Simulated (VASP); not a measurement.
# CNH₅: training a force field on the fly

CNH₅, molecule in box, 7 atoms in the cell. PBE, machine-learned force field trained on the fly; PAW potentials C, N, H (PBE set).

## Input

INCAR.step1:
```
SYSTEM = H5CN
ALGO = Fast
ANDERSEN_PROB = 0.1
EDIFF = 1E-5
ENCUT = 400
IBRION = 0
ISIF = 2
ISMEAR = 0
ISYM = 0
LCHARG = .False.
LREAL = .False.
LWAVE = .False.
MDALGO = 1
ML_CTIFOR = 1E-6
ML_ICRITERIA = 0
ML_LMLFF = .True.
ML_MODE = train
ML_NMDINT = 1
ML_WTSIF = 1E-10
NELM = 100
NELMIN = 4
NSW = 160
POTIM = 0.7
PREC = Normal
RANDOM_SEED = 967575 0 0
SIGMA = 0.05
TEBEG = 300
```

INCAR.step2:
```
SYSTEM = H5CN
ALGO = Fast
EDIFF = 1E-5
ENCUT = 400
IBRION = 0
ISIF = 2
ISMEAR = 0
ISYM = 0
LANGEVIN_GAMMA = 10 10 10
LCHARG = .False.
LREAL = .False.
LWAVE = .False.
MDALGO = 3
ML_CTIFOR = 0.02
ML_LMLFF = .True.
ML_MODE = train
ML_NMDINT = 2
ML_WTSIF = 1E-10
NELM = 100
NELMIN = 4
NSW = 2000
POTIM = 0.7
PREC = Normal
RANDOM_SEED = 328555 0 0
SIGMA = 0.05
TEBEG = 180
TEEND = 375
```

INCAR.step3:
```
SYSTEM = H5CN
ALGO = Fast
EDIFF = 1E-5
ENCUT = 400
ISMEAR = 0
ISYM = 0
LCHARG = .False.
LREAL = .False.
LWAVE = .False.
ML_LMLFF = .True.
ML_MODE = refit
ML_WTSIF = 1E-10
NELM = 100
NELMIN = 4
PREC = Normal
SIGMA = 0.05
```

INCAR.step4:
```
SYSTEM = H5CN
ENCUT = 400
IBRION = -1
ISMEAR = 0
ISYM = 0
LCHARG = .False.
LWAVE = .False.
ML_LMLFF = .True.
ML_MODE = run
NSW = 0
NWRITE = 2
PREC = Normal
SIGMA = 0.05
```

INCAR.step5:
```
SYSTEM = H5CN
ALGO = Fast
EDIFF = 1E-5
ENCUT = 400
ISMEAR = 0
ISYM = 0
LCHARG = .False.
LREAL = .False.
LWAVE = .False.
NELM = 100
NELMIN = 4
PREC = Normal
SIGMA = 0.05
```

INCAR.step6:
```
SYSTEM = H5CN
EDIFFG = -2E-4
ENCUT = 400
IBRION = 2
ISIF = 2
ISMEAR = 0
ISYM = 0
LCHARG = .False.
LWAVE = .False.
ML_LMLFF = .True.
ML_MODE = run
NSW = 300
NWRITE = 0
PREC = Normal
SIGMA = 0.05
```

KPOINTS:
```
k-points
0
Gamma
  1 1 1
```

POSCAR.step1:
```
H5CN
1.0
    9.0000000000      0.0000000000      0.0000000000
    0.0000000000      8.0000000000      0.0000000000
    0.0000000000      0.0000000000      8.5000000000
C N H
1 1 5
Direct
    0.4308277800      0.4758625100      0.4777411900
    0.5725388900      0.5420250000      0.5309176500
    0.3740944500      0.3923625000      0.5611529500
    0.4471166600      0.4068250000      0.3682117600
    0.3556388900      0.5793250000      0.4513882400
    0.6443611100      0.4480875100      0.5548000000
    0.5597277800      0.6076375000      0.6317882400
```

Commands (each step's output is kept before the next begins):
```
cat potpaw_PBE.64/C/POTCAR potpaw_PBE.64/N/POTCAR potpaw_PBE.64/H/POTCAR > POTCAR
cp INCAR.step1 INCAR
cp POSCAR.step1 POSCAR
mpirun -np 4 vasp_gam > vasp.out
cp ML_ABN ../ML_AB
cp CONTCAR POSCAR
cp ../ML_AB ML_AB
cp INCAR.step2 INCAR
mpirun -np 4 vasp_gam > vasp.out
cp ML_ABN ../ML_AB
cp CONTCAR POSCAR
cp ../ML_AB ML_AB
cp INCAR.step3 INCAR
mpirun -np 4 vasp_gam > vasp.out
cp ML_FFN ../ML_FF
cp ../ML_FF ML_FF
rm ML_AB
cp INCAR.step4 INCAR
mpirun -np 4 vasp_gam > vasp.out
cp INCAR.step5 INCAR
mpirun -np 4 vasp_gam > vasp.out
cp INCAR.step6 INCAR
cp POSCAR.step1 POSCAR
mpirun -np 4 vasp_gam > vasp.out
cp CONTCAR ../POSCAR.min
cp CONTCAR POSCAR
cp INCAR.step5 INCAR
mpirun -np 4 vasp_gam > vasp.out
cp INCAR.step4 INCAR
mpirun -np 4 vasp_gam > vasp.out
```

## Result

- Force error of the fit (eV/Å): 0.008
- Energy error of the fit (eV/atom): 0.0001
- DFT steps: 274

The training runs are MD at 180 to 375 K, 1.5 ps in all.

Between the last frame of the training run and the structure relaxed on the force field, the force field gives 0.180 eV and DFT 0.178 eV.

ML_LOGFILE.step1:
```
# STATUS This line describes the overall status of each step.
# STATUS
# STATUS nstep ..... MD time step or input structure counter
# STATUS state ..... One-word description of step action
# STATUS             - "accurate"  (1) : Errors are low, force field is used
# STATUS             - "threshold" (2) : Errors exceeded threshold, structure is sampled from ab initio
# STATUS             - "learning"  (3) : Stored configurations are used for training force field
# STATUS             - "critical"  (4) : Errors are high, ab initio sampling and learning is enforced
# STATUS             - "predict"   (5) : Force field is used in prediction mode only, no error checking
# STATUS             - "predfast"  (6) : Prediction mode only, no error checking, no error estimates
# STATUS             - "interval"  (7) : Errors exceeded threshold, but too close to last sampling (ML_NMDINT)
# STATUS is ........ Integer representation of above one-word description (integer in parenthesis)
# STATUS doabin .... Perform ab initio calculation (T/F)
# STATUS iff ....... Force field available (T/F, False after startup hints to possible convergence problems)
[... 34 lines left out ...]
BEEF                  157   8.39393710E-06   6.53084570E-03   3.27309514E-03   1.00000000E-06   8.01884368E-02   5.32890415E-02
BEEF                  158   9.03821756E-06   7.01015522E-03   3.56240769E-03   1.00000000E-06   8.02210497E-02   5.33944982E-02
BEEF                  159   9.76236747E-06   7.57642791E-03   3.85327062E-03   1.00000000E-06   8.03786221E-02   5.36400777E-02
BEEF                  160   1.03217428E-05   8.03028736E-03   4.00908936E-03   1.00000000E-06   8.16147634E-02   5.43938707E-02
ERR                   157   1.22443379E-04   1.62780446E-02   1.82715357E+00
ERR                   158   1.23705186E-04   1.62309767E-02   1.82028324E+00
ERR                   159   1.23198376E-04   1.62740877E-02   1.83363119E+00
ERR                   160   1.20593134E-04   1.62684046E-02   1.83422631E+00
```

ML_LOGFILE.step2:
```
# STATUS This line describes the overall status of each step.
# STATUS
# STATUS nstep ..... MD time step or input structure counter
# STATUS state ..... One-word description of step action
# STATUS             - "accurate"  (1) : Errors are low, force field is used
# STATUS             - "threshold" (2) : Errors exceeded threshold, structure is sampled from ab initio
# STATUS             - "learning"  (3) : Stored configurations are used for training force field
# STATUS             - "critical"  (4) : Errors are high, ab initio sampling and learning is enforced
# STATUS             - "predict"   (5) : Force field is used in prediction mode only, no error checking
# STATUS             - "predfast"  (6) : Prediction mode only, no error checking, no error estimates
# STATUS             - "interval"  (7) : Errors exceeded threshold, but too close to last sampling (ML_NMDINT)
# STATUS is ........ Integer representation of above one-word description (integer in parenthesis)
# STATUS doabin .... Perform ab initio calculation (T/F)
# STATUS iff ....... Force field available (T/F, False after startup hints to possible convergence problems)
[... 34 lines left out ...]
BEEF                 1997   1.77467302E-05   6.96664042E-03   3.34891418E-03   1.16184250E-02   6.22625192E-02   3.64305546E-02
BEEF                 1998   1.73298754E-05   7.22434253E-03   3.43147876E-03   1.16184250E-02   6.09617838E-02   3.56766387E-02
BEEF                 1999   1.73073562E-05   7.78962572E-03   3.65816790E-03   1.16184250E-02   6.01185317E-02   3.55060115E-02
BEEF                 2000   1.61754607E-05   8.28153631E-03   3.87605086E-03   1.11004493E-02   5.92952521E-02   3.56142132E-02
ERR                  1919   2.13027113E-04   1.76554963E-02   1.69406565E+00
ERR                  1937   2.17529720E-04   1.76301647E-02   1.71076519E+00
ERR                  1976   2.22026320E-04   1.76288115E-02   1.71779731E+00
ERR                  2000   2.26864718E-04   1.76566978E-02   1.70533664E+00
```

ML_LOGFILE.step3:
```
# STATUS This line describes the overall status of each step.
# STATUS
# STATUS nstep ..... MD time step or input structure counter
# STATUS state ..... One-word description of step action
# STATUS             - "accurate"  (1) : Errors are low, force field is used
# STATUS             - "threshold" (2) : Errors exceeded threshold, structure is sampled from ab initio
# STATUS             - "learning"  (3) : Stored configurations are used for training force field
# STATUS             - "critical"  (4) : Errors are high, ab initio sampling and learning is enforced
# STATUS             - "predict"   (5) : Force field is used in prediction mode only, no error checking
# STATUS             - "predfast"  (6) : Prediction mode only, no error checking, no error estimates
# STATUS             - "interval"  (7) : Errors exceeded threshold, but too close to last sampling (ML_NMDINT)
# STATUS is ........ Integer representation of above one-word description (integer in parenthesis)
# STATUS doabin .... Perform ab initio calculation (T/F)
# STATUS iff ....... Force field available (T/F, False after startup hints to possible convergence problems)
[... 20 lines left out ...]
# BEEF bee_ave_stress ... Bayesian error estimate of stresses (average) (kB)
# BEEF              nstep       bee_energy    bee_max_force    bee_ave_force        threshold   bee_max_stress   bee_ave_stress
# BEEF                  2                3                4                5                6                7                8
# SPRSC This line shows the results of sparsification regarding the number
# SPRSC of reference structures and local reference configurations.
# SPRSC
STATUS                  0  learning  3      T      F         0         0
STATUS                  1  accurate  1      F      T         1         1
SPRSC                   0       273       273 C         80        80 N        104       104 H        436       436
ERR                     0   1.17586231E-04   8.29698873E-03   1.79417639E+00
```

Limits: the nuclei move classically.

VASP 6.6.1 took 652 s on 4 cores (Intel Xeon Platinum 8559C (Emerald Rapids)), a shared host.
